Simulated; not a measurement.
The calculation used DFT PBE, scalar-relativistic, plane waves, PAW. The screen uses 420 eV, coarse Γ-centred meshes (up to 0.6 Å⁻¹ on the start cell), Gaussian smearing of 0.2 eV, tolerances of 0.08 eV/Å and 0.8 GPa and 16 steps at most, with the symmetry of each start kept. No spin polarisation. Energies are free energies per atom, good to about 0.1 eV/atom between metallic cells, end volumes are rough, and groups of ends are read at 0.1 Å.

Two unrelaxed guesses for Lu₃HfBe₄:

A.

```
CELL_PARAMETERS angstrom
-3.05113 3.05113 3.05113
3.05113 -3.05113 3.05113
3.05113 3.05113 -3.05113
ATOMIC_POSITIONS crystal
Lu 0.00000 0.50000 0.50000
Lu 0.50000 0.50000 0.00000
Lu 0.50000 0.00000 0.50000
Hf 0.00000 0.00000 0.00000
Be 0.34167 0.00000 0.00000
Be 0.65833 0.65833 0.65833
Be 0.00000 0.00000 0.34167
Be 0.00000 0.34167 0.00000
```

B.

```
CELL_PARAMETERS angstrom
5.10375 0.00000 0.00000
0.00000 5.10375 0.00000
0.00000 0.00000 4.60078
ATOMIC_POSITIONS crystal
Lu 0.50000 0.00000 0.00000
Lu 0.00000 0.50000 0.00000
Lu 0.50000 0.50000 0.00000
Hf 0.00000 0.00000 0.00000
Be 0.65554 0.00000 0.50000
Be 0.34446 0.00000 0.50000
Be 0.00000 0.65554 0.50000
Be 0.00000 0.34446 0.50000
```

Task: Which is lower as given, and which after relaxing?

Result: As given, B is lower by 0.29 eV/atom. Relaxed, A is lower by 0.69 eV/atom, so the order turns round. A goes from I-43m at 14.2 Å³/atom to Im-3m at 17.4 Å³/atom and gains 1.94 eV/atom. B goes from P4/mmm at 15.0 Å³/atom to P4/mmm at 20.6 Å³/atom and gains 0.95 eV/atom. The closest pair in A goes from Hf–Be at 1.81 Å to Hf–Be at 2.83 Å. The closest pair in B goes from Be–Be at 1.59 Å to Be–Be at 2.26 Å. At the end: counting all near atoms (those within 1.25 times the shortest distance at each site; a plus sign parts nearer from farther groups; a slash parts the counts of unlike sites), A has Lu 8+6, Hf 8+6, Be 8+6 and B has Lu 4/4+4, Hf 12, Be 2+4.

Spin–orbit coupling, which can matter for Hf, is left out.

Cost: of two of the runs behind this (PBE cell relaxation; inputs of 8 atoms), the shorter needed 2.5 min of wall time and the longer 2.8 min, on one thread of Intel Xeon at 2.5 GHz (Skylake/Cascade Lake). Launch command: `dft run input.yaml --threads 1 --pin off --max-ram 2560MiB --backend cpu --events-out ev --progress --plain --runs-dir out`. The hosts were shared, and the program was a development build.
